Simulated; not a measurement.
H₄NF: Quadrupolar parameters

The cell is a COD entry, its atoms then relaxed with PBE in this cell.

Space group P6_3mc (No. 186); a = 4.4360, c = 7.1580 Å, γ = 120.00°.

| site | Wyckoff | site symmetry | x | y | z |
| --- | --- | --- | --- | --- | --- |
| H1 | 2b | 3m. | 0.3333 | 0.6667 | 0.2273 |
| H3 | 6c | .m. | 0.4623 | 0.5377 | 0.4231 |
| N | 2b | 3m. | 0.3333 | 0.6667 | 0.3743 |
| F | 2b | 3m. | 0.3333 | 0.6667 | 0.9976 |

One atom of each set is listed.

Level of theory: DFT, r2SCAN, plane waves and PAW, scalar-relativistic, 500 eV cutoff, Γ-centred 5×5×3 k-points, Fermi–Dirac smearing 0.02 eV.

Conventions: |V_zz| ≥ |V_yy| ≥ |V_xx|, η = (V_xx − V_yy)/V_zz, C_Q = eQV_zz/h.

2H: I = 1, Q = 2.858 mb; ¹⁴N: I = 1, Q = 20.44 mb. Nuclear quadrupole moments: year-2017 set (Pyykkö).

```json
{"site": "H1", "atoms": "2", "first shell": "1 N at 1.05 Å; also 1 F at 1.64 Å", "V_zz (10²¹ V/m²)": "2.18", "η": "0.00", "C_Q (MHz)": "0.150"}
{"site": "H3", "atoms": "6", "first shell": "1 N at 1.05 Å; also 1 F at 1.66 Å", "V_zz (10²¹ V/m²)": "2.22", "η": "0.00", "C_Q (MHz)": "0.154"}
{"site": "N", "atoms": "2", "first shell": "4 H at 1.05 Å", "V_zz (10²¹ V/m²)": "-0.059", "η": "0.00", "C_Q (MHz)": "-0.029"}
{"site": "F", "atoms": "2", "first shell": "4 N at 2.70–2.71 Å; also 4 H at 1.64–1.66 Å", "V_zz (10²¹ V/m²)": "<0.005", "η": "–", "C_Q (MHz)": "–"}
```

An axis of threefold or higher order runs through H1 and N, so V_zz lies along it and η is zero. At H3 V_zz points along its bond to N (within 1°).

F has no stable isotope with a ground-state quadrupole moment in the table, so no C_Q is given.

The largest force is 0.4 eV/Å, so the atoms aren't at the calculated equilibrium and relaxing them would move these values. The lattice is static: at room temperature ammonium may turn and average the couplings of its hydrogen.

The run behind this (12 atoms in its input) took 10 s of wall time on one thread of Intel Xeon Platinum 8488C (Sapphire Rapids). Command: `dft run input.yaml --threads 1 --pin off --max-ram 2560MiB --backend cpu --events-out ev --progress --plain --runs-dir out`. The host was shared, and the program was a development build.
